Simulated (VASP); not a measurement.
VS2:

```
CELL_PARAMETERS angstrom
3.46416 0.00000 0.00000
-1.73208 3.00005 0.00000
0.00000 0.00000 5.58840
ATOMIC_POSITIONS crystal
V 0.00000 0.00000 0.00000
S 0.33333 0.66667 0.25200
S 0.66667 0.33333 0.74800
```

The cell was built by a generator and isn't the measured one.

* Program: VASP 6.6.1
* Task: relaxation of cell and atoms
* Functional: AM05
* Potentials or basis: VASP PAW PBE potentials, release 64 (V_sv, S)
* Cutoff: 600 eV
* k mesh: 7 × 7 × 4
* Occupations: fermi-dirac, width 0.05 eV
* Spin: collinear spin, ferromagnetic start
* Starting moments: [2.0, 0.0, 0.0] μB

At the start: pressure -11.8 GPa; volume 19.36 Å³/atom.

Q: Where does the relaxation end?

A: Over 19 steps the energy falls by 187.9 meV/atom and the volume is 17.02 Å³/atom (-12.1 %); space group P-3m1 (No. 164, to 0.05 Å); moment 0.00 μB per cell.

Step by step:
| step | energy change (eV) | largest force (eV/Å) | pressure (GPa) | volume (Å³) |
| --- | --- | --- | --- | --- |
| 1 | 0.0000 | 0.9574 | -11.78 | 58.08 |
| 2 | -0.2132 | 2.2631 | 12.13 | 46.89 |
| 3 | -0.3596 | 0.8108 | 0.09 | 50.77 |
| 4 | -0.5161 | 0.4403 | 0.69 | 49.04 |
| 5 | -0.5515 | 0.1051 | 1.77 | 47.85 |
| 6 | -0.5490 | 0.3456 | -1.86 | 49.18 |
| 7 | -0.5550 | 0.0891 | 0.25 | 48.40 |
| 8 | -0.5550 | 0.1068 | -0.07 | 48.46 |
| 9 | -0.5550 | 0.0993 | 0.01 | 48.43 |
| 10 | -0.5550 | 0.0933 | 0.06 | 48.41 |
| 11 | -0.5559 | 0.0824 | 0.08 | 48.54 |
| 12 | -0.5582 | 0.0494 | 0.05 | 48.92 |
| 13 | -0.5610 | 0.0158 | 0.06 | 49.68 |
| 14 | -0.5608 | 0.1507 | 0.20 | 51.22 |
| 15 | -0.5616 | 0.1001 | 0.15 | 50.57 |
| 16 | -0.5623 | 0.0597 | -0.04 | 50.74 |
| 17 | -0.5630 | 0.0327 | -0.51 | 51.14 |
| 18 | -0.5634 | 0.0174 | -0.26 | 51.10 |
| 19 | -0.5636 | 0.0072 | 0.01 | 51.07 |

Final structure:
```
V S
1.0
     3.11909    0.00000    0.00000
    -1.55954    2.70121    0.00000
     0.00000    0.00000    6.06112
V S
1 2
Cartesian
  0.0000 0.0000 0.0000
  0.0000 1.8008 1.4676
  1.5595 0.9004 4.5935
```

Caveat: the PAW data sets were made with another functional, which shifts forces and pressure a little; this functional lacks dispersion, which binds the layers, so the pressure and a relaxed spacing across them are unreliable.

The AM05 cell relaxation behind this (3 atoms in its input) needed 15 min of wall time on one MPI rank of Intel Xeon Platinum 8488C (Sapphire Rapids). Command: `mpirun -np 1 vasp_std > vasp.out`. The host was shared with other jobs, which can slow a run.
